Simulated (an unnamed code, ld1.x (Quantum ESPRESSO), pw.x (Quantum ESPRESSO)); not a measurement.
**Equation-of-state test of one PAW potential (holmium)**

ld1.x (Quantum ESPRESSO) 7.5 input, shortened:

```
&input
   title='Ho', zed=67., rel=1, dft='PBE', iswitch=3,
   config='[Xe] 4f11 5d0 6s2 6p0'
 /
 &inputp
   pseudotype=3, lpaw=.true., tm=.true., lloc=-1, rcloc=2.25,
   nlcc=.true., new_core_ps=.true.,
   which_augfun='BESSEL', rmatch_augfun=0.85
 /
8
5S  1  0   2.00   0.00  1.85  2.05  0.0
6S  2  0   2.00   0.00  1.85  2.05  0.0
5P  2  1   6.00   0.00  2.60  2.75  0.0
6P  3  1   0.00   0.00  2.60  2.75  0.0
5D  3  2   0.00   0.00  2.75  3.50  0.0
5D  3  2   0.00   2.30  2.75  3.50  0.0
4F  4  3  11.00   0.00  1.10  1.50  0.0
4F  4  3   0.00   1.60  1.10  1.50  0.0
 &test
   configts(1)='4f11 5s2 5p6 5d0 6s2 6p0'
 /
```

Atomic tests: configuration tests: test run stopped at test 3 of 7 (negative rho); lowest eigenvalue of the overlap operator: -4.46 (p channel); it is negative, so in a basis up to 400 Ry S is not positive definite.

Crystal test: sc Ho in pw.x 7.5, no spin, 10³ k-points, Fermi–Dirac smearing 0.01 Ry, cutoffs 170/900 Ry. The lattice is a test structure that the element need not adopt, and mesh and smearing are coarse. Spin polarisation and strong correlation are left out, which matters for this element.

pw.x input:

```
&control
  calculation='scf', prefix='x', pseudo_dir='./', outdir='./tmp', tstress=.true., disk_io='low'
/
&system
  ibrav=0, nat=1, ntyp=1, ecutwfc=170, ecutrho=900, nbnd=19,
  occupations='smearing', smearing='fd', degauss=0.01
/
&electrons
  conv_thr=1e-09, mixing_beta=0.4, electron_maxstep=70
/
ATOMIC_SPECIES
Ho 1.0 Ho.UPF
CELL_PARAMETERS angstrom
  3.32313103 0.00000000 0.00000000
  0.00000000 3.32313103 0.00000000
  0.00000000 0.00000000 3.32313103
ATOMIC_POSITIONS crystal
Ho 0.0000 0.0000 0.0000
K_POINTS automatic
10 10 10 0 0 0
```

```bash
pw.x < Ho.scf.in > Ho.scf.out
```

**Question.** How does the run end?

**Answer.** Failed (cdiaghg: S matrix not positive definite). The atomic test gives a lowest overlap eigenvalue of -4.46 in the p channel. The largest radius (3.50 bohr) exceeds half the bond length (3.14 bohr), so the spheres overlap, which is one possible source of error among others. The ghost test of this file was not conclusive. Its overlap operator is not positive definite. Atomic configuration tests: test run stopped at test 3 of 7 (negative rho). The log shows:

```
Message from routine setup:
     using ibrav=0 with symmetry is DISCOURAGED, use correct ibrav instead
     lattice parameter (alat)  =       6.2798  a.u.
     unit-cell volume          =     247.6504 (a.u.)^3
     number of electrons       =        21.00
     number of Kohn-Sham states=           19
     kinetic-energy cutoff     =     170.0000  Ry
     charge density cutoff     =     900.0000  Ry
     scf convergence threshold =      1.0E-09
     Exchange-correlation= SLA  PW   PBX  PBC
     number of k points=    56  Fermi-Dirac smearing, width (Ry)=  0.0100
     Error in routine cdiaghg (39):
     S matrix not positive definite
```
